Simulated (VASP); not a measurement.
# PbS2 (R3m) in VASP: notebook

The runs below take PbS2 through single point, with r2SCAN, r2SCAN+rVV10, PBE.

All numbers are computed with VASP 6.6.1; they aren't measurements. Logs are shortened: lines on timing, memory, paths and dates and some standing lists are left out, and cuts for length are marked.

## Step 1: Starting point

Symmetry: R3m, No. 160, trigonal system. Conventional cell: a = 3.831 Å, b = 3.831 Å, c = 16.217 Å, α = 90.00°, β = 90.00°, γ = 120.00°. Pb (site symmetry 3m) is surrounded by 6 S at 2.76 to 2.80 Å. S (site symmetry 3m) has 3 Pb at 2.80 Å and 3 S at 3.01 Å as nearest neighbours. Around S (site symmetry 3m) lie 3 Pb at 2.76 Å and 3 S at 3.01 Å.

The cell was built by a generator and needn't be a form met in nature.

## Step 2: Single point, r2SCAN

POSCAR

```
PbS2
1.0
    1.9156248489      1.1059865222      5.4056713783
   -1.9156248489      1.1059865222      5.4056713783
    0.0000000000     -2.2119730444      5.4056713783
Pb S
1 2
Direct
   -0.0012367132     -0.0012367132     -0.0012367132
    0.4378043363      0.4378043363      0.4378043363
    0.2300990436      0.2300990436      0.2300990436
```

INCAR.step1

```
SYSTEM = PbS2
PREC = Accurate
ENCUT = 520
ISMEAR = -1
SIGMA = 0.02
LREAL = .FALSE.
LASPH = .TRUE.
NELM = 100
NBANDS = 20
GGA = PE
ALGO = Normal
EDIFF = 1E-4
LWAVE = .TRUE.
LCHARG = .FALSE.
```

INCAR.step2

```
SYSTEM = PbS2
PREC = Accurate
ENCUT = 520
EDIFF = 1E-6
ISMEAR = -1
SIGMA = 0.02
LREAL = .FALSE.
LASPH = .TRUE.
NELM = 100
ALGO = Normal
ISIF = 2
LWAVE = .FALSE.
LCHARG = .FALSE.
METAGGA = R2SCAN
LMIXTAU = .TRUE.
NBANDS = 20
ISTART = 1
```

KPOINTS

```
regular mesh
0
G
  8 8 8
  0 0 0
```

Potentials or basis: VASP PAW PBE potentials, release 64 (Pb_d, S).

Command:

```bash
$ cat potpaw_PBE.64/Pb_d/POTCAR potpaw_PBE.64/S/POTCAR > POTCAR
$ cp INCAR.step1 INCAR
$ mpirun -np 1 vasp_std > vasp.out
$ cp INCAR.step2 INCAR
$ mpirun -np 1 vasp_std > vasp.out
```

OUTCAR:

```text
SYSTEM = PbS2
   PREC = Accurate
   ENCUT = 520
   EDIFF = 1E-6
   ISMEAR = -1
   LREAL = .FALSE.
   LASPH = .TRUE.
   NELM = 100
   ISIF = 2
   METAGGA = R2SCAN
   ISTART = 1

 ion  position               nearest neighbor table
   1  0.999  0.999  0.999-   3 2.76   3 2.76   3 2.76   2 2.80   2 2.80   2 2.80
   2  0.438  0.438  0.438-   1 2.80   1 2.80   1 2.80
   3  0.230  0.230  0.230-   1 2.76   1 2.76   1 2.76

  LATTYP: Found a trigonal (rhomboedric) cell.
 ALAT       =     5.8407283620
 COS(alpha) =     0.7848621114

  Lattice vectors:

 A1 = (   1.9156248489,   1.1059865222,   5.4056713783)
 A2 = (  -1.9156248489,   1.1059865222,   5.4056713783)
 A3 = (   0.0000000000,  -2.2119730444,   5.4056713783)

Analysis of symmetry for initial positions (statically):
=====================================================================
 Subroutine PRICEL returns:
 Original cell was already a primitive cell.

 Routine SETGRP: Setting up the symmetry group for a
 trigonal (rhombohedral) supercell.

 Subroutine GETGRP returns: Found  6 space group operations
 (whereof  6 operations were pure point group operations)
 out of a pool of 12 trial point group operations.

The static configuration has the point symmetry C_3v.

Analysis of symmetry for dynamics (positions and initial velocities):
=====================================================================
 Subroutine PRICEL returns:
 Original cell was already a primitive cell.

 Routine SETGRP: Setting up the symmetry group for a
 trigonal (rhombohedral) supercell.

 Subroutine GETGRP returns: Found  6 space group operations
 (whereof  6 operations were pure point group operations)
 out of a pool of 12 trial point group operations.

The dynamic configuration has the point symmetry C_3v.

 Subroutine INISYM returns: Found  6 space group operations
 (whereof  6 operations are pure point group operations),
 and found     1 'primitive' translations

----------------------------------------------------------------------------------------

                                     Primitive cell

  volume of cell :      68.7165

  direct lattice vectors                    reciprocal lattice vectors
     1.915624849  1.105986522  5.405671378     0.261011440  0.150695025  0.061663633
    -1.915624849  1.105986522  5.405671378    -0.261011440  0.150695025  0.061663633
     0.000000000 -2.211973044  5.405671378     0.000000000 -0.301390050  0.061663633

  length of vectors
     5.840728362  5.840728362  5.840728362     0.307633493  0.307633493  0.307633493

  position of ions in fractional coordinates (direct lattice)
     0.998763287  0.998763287  0.998763287
     0.437804336  0.437804336  0.437804336
     0.230099044  0.230099044  0.230099044

  ion indices of the primitive-cell ions
   primitive index   ion index
                 1           1
                 2           2
                 3           3

----------------------------------------------------------------------------------------

 KPOINTS: regular mesh

Automatic generation of k-mesh.
 Grid dimensions read from file:
 generate k-points for:    8    8    8

 Generating k-lattice:

  Cartesian coordinates                     Fractional coordinates (reciprocal lattice)
     0.032626430  0.018836878  0.007707954     0.125000000  0.000000000  0.000000000
    -0.032626430  0.018836878  0.007707954     0.000000000  0.125000000  0.000000000
     0.000000000 -0.037673756  0.007707954     0.000000000  0.000000000  0.125000000

  Length of vectors
     0.038454187  0.038454187  0.038454187

  Shift w.r.t. Gamma in fractional coordinates (k-lattice)
     0.000000000  0.000000000  0.000000000

 Subroutine IBZKPT returns following result:
 ===========================================

 Found     65 irreducible k-points:

 Following reciprocal coordinates:
            Coordinates               Weight
  0.000000  0.000000  0.000000      1.000000
  0.125000 -0.000000  0.000000      6.000000
  0.250000 -0.000000  0.000000      6.000000
  0.375000  0.000000 -0.000000      6.000000
  0.500000 -0.000000  0.000000      3.000000
  0.125000  0.125000  0.000000      6.000000
[... 16 lines left out ...]
  0.250000  0.125000  0.125000      6.000000
  0.375000  0.125000  0.125000      6.000000
 [... further k-points ...]
   k-points           NKPTS =     65   k-points in BZ     NKDIM =     65   number of bands    NBANDS=     20
   number of dos      NEDOS =    301   number of ions     NIONS =      3
   total plane-waves  NPLWV = 110592
   dimension x,y,z NGX =    48 NGY =   48 NGZ =   48
   dimension x,y,z NGXF=    96 NGYF=   96 NGZF=   96
   ions per type =               1   2
   NGX,Y,Z   is equivalent  to a cutoff of  13.66, 13.66, 13.66 a.u.
   NGXF,Y,Z  is equivalent  to a cutoff of  27.32, 27.32, 27.32 a.u.
 SYSTEM =  PbS2
   PREC   = accura    normal or accurate (medium, high low for compatibility)
   ISTART =      1    job   : 0-new  1-cont  2-samecut
   ICHARG =      0    charge: 1-file 2-atom 10-const
   ISPIN  =      1    spin polarized calculation?
   LNONCOLLINEAR =      F non collinear calculations
   LSORBIT =      F    spin-orbit coupling
   LASPH  =      T    aspherical Exc in radial PAW
   ENCUT  =  520.0 eV  38.22 Ry    6.18 a.u.  10.86 10.86 10.86*2*pi/ulx,y,z
   NELM   =    100;   NELMIN=  2; NELMDL=  0     # of ELM steps
   EDIFF  = 0.1E-05   stopping-criterion for ELM
   LREAL  =      F    real-space projection
   EDIFFG = 0.1E-04   stopping-criterion for IOM
   NSW    =      0    number of steps for IOM
   IBRION =     -1    ionic relax: 0-MD 1-quasi-New 2-CG
   NFREE  =      0    steps in history (QN), initial steepest desc. (CG)
   ISIF   =      2    stress and relaxation
   ISYM   =      2    0-nonsym 1-usesym 2-fastsym
   POTIM  = 0.5000    time-step for ionic-motion
   TEBEG  =    0.0;   TEEND  =   0.0 temperature during run
   PSTRESS=    0.0 pullay stress
   NELECT =      26.0000    total number of electrons
   NUPDOWN=      -1.0000    fix difference up-down
   EMIN   =  10.00;   EMAX   =-10.00  energy-range for DOS
   EFERMI =   0.00;   METHOD = LEGACY
   ISMEAR =    -1;   SIGMA  =   0.02  broadening in eV -4-tet -1-fermi 0-gaus
   EFERMI_NEDOS =   21; number of points for ismear=-14 and -15
   IALGO  =     38    algorithm
   IMIX   =      4    mixing-type and parameters
     AMIX     =   0.40;   BMIX     =  1.00
     AMIX_MAG =   1.60;   BMIX_MAG =  1.00
  volume/ion in A,a.u.               =      22.91       154.57
  Fermi-wavevector in a.u.,A,eV,Ry     =   1.184074  2.237576 19.075797  1.402031
  Thomas-Fermi vector in A             =   2.320296
   LORBIT       =      0    0 simple, 1 ext, 2 COOP (PROOUT), +10 PAW based schemes
   METAGGA = R2SCAN    functional components
   LHFCALC =     F    Hartree Fock is set to
   AEXX    =    0.0000 exact exchange contribution
   IVDW    =     0    specifies the selected vdW correction
   LEPSILON=     F    determine dielectric tensor
   LRPA    =     F    only Hartree local field effects (RPA)
 non-spin polarized calculation
  energy-cutoff  :      520.00
  volume of cell :       68.72
 maximum number of plane-waves:      1863
 NGX is ok and might be reduce to    48
   NGX = 21   NGY = 21   NGZ = 21

 number of electron      26.0000000 magnetization

 Free energy of the ion-electron system (eV)
  ---------------------------------------------------
  ext. energy  EPLUGINS =         0.00000000
  ---------------------------------------------------
  free energy    TOTEN  =       -71.94274010 eV

  energy without entropy =      -71.94072622  energy(sigma->0) =      -71.94173316

 E-fermi :   5.5052     XC(G=0): -10.5430

 val. band max:        5.4833429036   @ k =   0.5000   0.1250   0.1250
 cond. band min:       5.5059566452   @ k =  -0.2500   0.2500   0.0000
 fundamental gap:      0.0226137417
 Fermi energy:         5.5051964318

 k-point     1 :       0.0000    0.0000    0.0000
  band No.  band energies     occupation
      1     -11.9255      2.00000
      2     -11.9255      2.00000
      3     -11.8405      2.00000
      4     -11.8061      2.00000
      5     -11.8061      2.00000
      6      -9.4194      2.00000
[... 12 lines left out ...]
     19      14.3675      0.00000
     20      14.4073      0.00000

 k-point     2 :       0.1250   -0.0000    0.0000
  band No.  band energies     occupation
      1     -11.9396      2.00000
      2     -11.9065      2.00000
      3     -11.8340      2.00000
      4     -11.8275      2.00000
      5     -11.8099      2.00000
      6      -9.2466      2.00000
[... 12 lines left out ...]
     19      14.9025      0.00000
     20      15.0275      0.00000

 k-point     3 :       0.2500   -0.0000    0.0000
  band No.  band energies     occupation
      1     -11.9735      2.00000
      2     -11.8982      2.00000
      3     -11.8604      2.00000
      4     -11.8188      2.00000
      5     -11.7964      2.00000
      6      -8.7649      2.00000
[... 12 lines left out ...]
     19      14.5607      0.00000
     20      15.4230      0.00000

 k-point     4 :       0.3750    0.0000   -0.0000
  band No.  band energies     occupation
      1     -12.0074      2.00000
      2     -11.9584      2.00000
      3     -11.8291      2.00000
      4     -11.8121      2.00000
      5     -11.7655      2.00000
      6      -8.1268      2.00000
[... 429 lines left out ...]
 k-point    23 :       0.2500    0.1250    0.1250
  band No.  band energies     occupation
      1     -11.9394      2.00000
      2     -11.9065      2.00000
      3     -11.8352      2.00000
      4     -11.8262      2.00000
      5     -11.8099      2.00000
      6      -9.1380      2.00000
[... 12 lines left out ...]
     19      14.2751      0.00000
     20      14.9107      0.00000

 k-point    24 :       0.3750    0.1250    0.1250
  band No.  band energies     occupation
      1     -11.9729      2.00000
      2     -11.9006      2.00000
      3     -11.8604      2.00000
      4     -11.8189      2.00000
      5     -11.7953      2.00000
      6      -8.6248      2.00000
[... 12 lines left out ...]
     19      14.1891      0.00000
     20      15.1399      0.00000

 [... further k-points ...]

------------------------ aborting loop because EDIFF is reached ----------------------------------------

  FORCE on cell =-STRESS in cart. coord.  units (eV):
  Direction    XX          YY          ZZ          XY          YZ          ZX
  --------------------------------------------------------------------------------------
  -------------------------------------------------------------------------------------
  Total        0.4685243      0.4685243      0.4052511      0.0000000      0.0000000      0.0000000
  in kB       10.9239955     10.9239955      9.4487340      0.0000000      0.0000000      0.0000000
  external PRESSURE =      10.4322416 kB  Pullay stress =       0.0000000 kB

 VOLUME and BASIS-vectors are now :
 -----------------------------------------------------------------------------
  energy-cutoff  :      520.00
  volume of cell :       68.72
      direct lattice vectors                 reciprocal lattice vectors
     1.915624849  1.105986522  5.405671378     0.261011440  0.150695025  0.061663633
    -1.915624849  1.105986522  5.405671378    -0.261011440  0.150695025  0.061663633
     0.000000000 -2.211973044  5.405671378     0.000000000 -0.301390050  0.061663633

 POSITION                                       TOTAL-FORCE (eV/Angst)
 -----------------------------------------------------------------------------------
      0.00000      0.00000     16.19696         0.000000     -0.000000      0.003761
      0.00000      0.00000      7.09988         0.000000     -0.000000     -0.010074
      0.00000      0.00000      3.73152         0.000000      0.000000      0.006313
 -----------------------------------------------------------------------------------
    total drift:                                0.000000      0.000000      0.000295

  FREE ENERGIE OF THE ION-ELECTRON SYSTEM (eV)
  ---------------------------------------------------
  free  energy   TOTEN  =       -71.9427401010 eV

  energy  without entropy=      -71.9407262160  energy(sigma->0) =      -71.94173316
```

Wall time 9.7 min (1 thread of AMD EPYC 9R45 (Zen 5), shared host); peak memory 0.37 GiB.

Results:

```yaml
Free_energy: -71.9427 eV
Pressure: 1.0 GPa
Largest_force: 0.010 eV/Å
Band_gap_on_the_k_mesh: none (metal or under the smearing width)
```

Forces on the atoms (eV/Å):
```
Pb   0.000  0.000  0.004
S    0.000  0.000 -0.010
S    0.000  0.000  0.006
```

Stress tensor (GPa, compression positive):
```
1.09 0.00 0.00
0.00 1.09 0.00
0.00 0.00 0.94
```

Caveat: the PAW data sets were made with another functional, which shifts forces and pressure a little.

## Step 3: Single point, r2SCAN+rVV10

POSCAR is that of step 2.

INCAR.step1

```
PREC = Accurate
ENCUT = 520
ISMEAR = -1
SIGMA = 0.02
LREAL = False
LASPH = True
NELM = 100
NBANDS = 20
GGA = PE
ALGO = Normal
EDIFF = 1E-4
LWAVE = True
LCHARG = False
```

INCAR.step2

```
PREC = Accurate
ENCUT = 520
EDIFF = 1E-7
ISMEAR = -1
SIGMA = 0.02
LREAL = False
LASPH = True
NELM = 100
ALGO = Normal
ISIF = 2
LWAVE = False
LCHARG = True
METAGGA = R2SCAN
LMIXTAU = True
LUSE_VDW = True
IVDW_NL = 2
BPARAM = 11.95
CPARAM = 0.0093
LELF = True
LVHAR = True
NBANDS = 20
ISTART = 1
```

KPOINTS

```
Automatic mesh
0
Gamma
  8 8 8
```

Potentials or basis: VASP PAW PBE potentials, release 64 (Pb_d, S).

Command:

```bash
$ cat potpaw_PBE.64/Pb_d/POTCAR potpaw_PBE.64/S/POTCAR > POTCAR
$ cp INCAR.step1 INCAR
$ mpirun -np 1 vasp_std > vasp.out
$ cp INCAR.step2 INCAR
$ mpirun -np 1 vasp_std > vasp.out
```

Wall time 11 min (1 thread of AMD EPYC 9R45 (Zen 5), shared host); peak memory 0.74 GiB.

The run converged. Its results:

| Quantity | Value |
| --- | --- |
| Free energy | -71.3652 eV |
| Pressure | 0.1 GPa |
| Largest force | 0.021 eV/Å |
| Band gap on the k mesh | none (metal or under the smearing width) |

Forces in eV/Å, atoms in the order of the input:
```
Pb   0.000  0.000  0.003
S    0.000  0.000  0.019
S    0.000  0.000 -0.021
```

Levels at points of the mesh, in eV from the Fermi level:
| k point | band 9 | band 10 | band 11 | band 12 | band 13 | band 14 | band 15 | band 16 | band 17 | band 18 |
| --- | --- | --- | --- | --- | --- | --- | --- | --- | --- | --- |
| (0.00, 0.00, 0.00) | -1.53 | -1.53 | -1.18 | -1.18 | -1.18 | -0.69 | 4.91 | 4.91 | 4.92 | 8.83 |
| (0.50, 0.00, 0.00) | -5.05 | -2.95 | -2.30 | -2.18 | -2.13 | 0.31 | 2.49 | 4.93 | 6.05 | 9.11 |
| (0.50, 0.50, 0.00) | -5.20 | -3.34 | -3.08 | -2.08 | -0.49 | 0.82 | 3.62 | 4.43 | 5.07 | 6.68 |
| (0.50, 0.50, 0.50) | -2.97 | -2.00 | -2.00 | -0.53 | -0.53 | 1.12 | 4.03 | 4.55 | 4.55 | 6.19 |

Caveat: the PAW data sets were made with another functional, which shifts forces and pressure a little; pairwise dispersion overbinds metals, which lowers pressure and volume. Spin-orbit coupling is left out, which matters for the levels of Pb.

## Step 4: Single point, PBE

INCAR

```
ALGO = Fast
EDIFF = 1E-7
ENCUT = 520
GGA = PE
ISIF = 2
ISMEAR = -1
LASPH = T
LCHARG = F
LREAL = F
LWAVE = F
NBANDS = 20
NELM = 100
PREC = Accurate
SIGMA = 0.02
```

KPOINTS

```
k-points
0
Gamma
  8 8 8
```

POSCAR is that of step 3.

Command:

```bash
$ cat potpaw_PBE.64/Pb_d/POTCAR potpaw_PBE.64/S/POTCAR > POTCAR
$ mpirun -np 1 vasp_std > vasp.out
```

It took 3.7 min on 1 thread of Intel Xeon Platinum 8259CL at 2.50GHz (Skylake/Cascade Lake), shared host; peak memory 0.36 GiB.

The run converged. Its results:

```
Free energy            : -11.2570 eV
Pressure               : 2.4 GPa
Largest force          : 0.226 eV/Å
Band gap on the k mesh : none (metal or under the smearing width)
```

Forces on the atoms (eV/Å):
```
Pb   0.000  0.000  0.017
S    0.000  0.000  0.209
S    0.000  0.000 -0.226
```

Stress tensor (GPa, compression positive):
```
2.65 0.00 0.00
0.00 2.65 0.00
0.00 0.00 1.98
```

Levels at points of the mesh, in eV from the Fermi level:
| k point | band 10 | band 11 | band 12 | band 13 | band 14 | band 15 | band 16 | band 17 |
| --- | --- | --- | --- | --- | --- | --- | --- | --- |
| (0.00, 0.00, 0.00) | -1.40 | -1.23 | -1.06 | -1.06 | -0.69 | 4.56 | 4.67 | 4.67 |
| (0.50, 0.00, 0.00) | -2.82 | -2.14 | -2.05 | -2.02 | 0.30 | 2.28 | 4.63 | 5.71 |
| (0.50, 0.50, 0.00) | -3.13 | -2.97 | -1.96 | -0.41 | 0.77 | 3.39 | 4.18 | 4.75 |
| (0.50, 0.50, 0.50) | -1.84 | -1.84 | -0.44 | -0.44 | 1.02 | 3.64 | 4.32 | 4.32 |

## Step 5: The runs side by side

| level | gap on the mesh (eV) | pressure (GPa) | largest force (eV/Å) |
| --- | --- | --- | --- |
| r2SCAN | none | 1.0 | 0.01 |
| r2SCAN+rVV10 | none | 0.1 | 0.02 |
| PBE | none | 2.4 | 0.23 |

Alike in all rows: task single point; potentials or basis VASP PAW PBE potentials, release 64 (Pb_d, S); no spin polarisation; cell as given; k mesh 8 × 8 × 8; cutoff (eV) 520; smearing fermi-dirac 0.02 eV.

Every run on the cell as given and a fine mesh finds a metal. The pressure there spans 0.1 GPa (r2SCAN+rVV10) to 2.4 GPa (PBE); a positive pressure means that this level wants a larger cell, a negative one a smaller.

Caveats: the PAW data sets were made with another functional, which shifts forces and pressure a little (some runs); pairwise dispersion overbinds metals, which lowers pressure and volume (some runs).

Total energies depend on the potentials used, so only differences within one code and one set of settings carry meaning.
